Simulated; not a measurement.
The base level is DFT PBE, scalar-relativistic, plane waves, PAW. All cells share a 420 eV cutoff and Γ-centred k meshes spaced about 0.3 Å⁻¹ or finer (0.25 for metals, 2π included). No spin polarisation.

Structures of Nb2B4Pt, relaxed with PBE:

#1.

```
Nb B Pt
1.0
     3.12265    0.00000    0.00000
    -1.56133    2.70430    0.00000
     0.00000    0.00000    9.06287
Nb B Pt
2 4 1
Direct
  0.00000 0.00000 0.17981
  0.00000 0.00000 0.82019
  0.33333 0.66667 0.35587
  0.66667 0.33333 0.64413
  0.66667 0.33333 0.00321
  0.33333 0.66667 0.99679
  0.00000 0.00000 0.50000
```

#2.

```
Nb B Pt
1.0
    -2.41064    2.41064    3.33329
     2.41064   -2.41064    3.33329
     2.41064    2.41064   -3.33329
Nb B Pt
2 4 1
Direct
  0.75000 0.25000 0.50000
  0.25000 0.75000 0.50000
  0.31863 0.31863 0.63726
  0.68137 0.68137 0.36274
  0.31863 0.68137 0.00000
  0.68137 0.31863 0.00000
  0.00000 0.00000 0.00000
```

With PBE the energies per atom relative to #1 are: #2 +34 meV.

Question: What do the differences become with r2SCAN (500 eV) at these PBE geometries?

Answer: The order stays #1 < #2.

| cell | group | coarse PBE screen (meV/atom, to 10) | PBE, fine mesh (meV/atom) | r2SCAN at the PBE cell (meV/atom) | r2SCAN pressure (GPa) | gap PBE (eV) | gap r2SCAN (eV) |
| --- | --- | --- | --- | --- | --- | --- | --- |
| #1 | P-3m1 | 0 | 0 | 0 | -1.7 | 0.00 | 0.00 |
| #2 | I4/mmm | 30 | 34 | 30 | -1.6 | 0.00 | 0.00 |

Energies count from #1, gaps are read on the mesh, and pressure is positive in compression.

Spin–orbit coupling, which can matter for Pt, is left out. Trial moments fell under 0.15 μB along the way in P-3m1 and I4/mmm; another start might hold them. With atoms moved at random, #1 and #2 came back.

Wall times, where recorded: PBE single point (2 runs, 7 atoms), 8.3 to 19 s each on one thread; r2SCAN single point (2 runs, 7 atoms), 23 to 38 s each on one thread; PBE cell relaxation (2 runs, 7 atoms), 39 to 66 s each on one thread; PBE phonon run, 11 min on 3 threads. They ran on Arm Neoverse V1. Launch command of the longest: `dft run input.yaml --threads 3 --pin off --max-ram 7680MiB --backend cpu --events-out ev --progress --plain --runs-dir out`. This isn't a like-for-like benchmark. The hosts were shared, and the program was a development build.
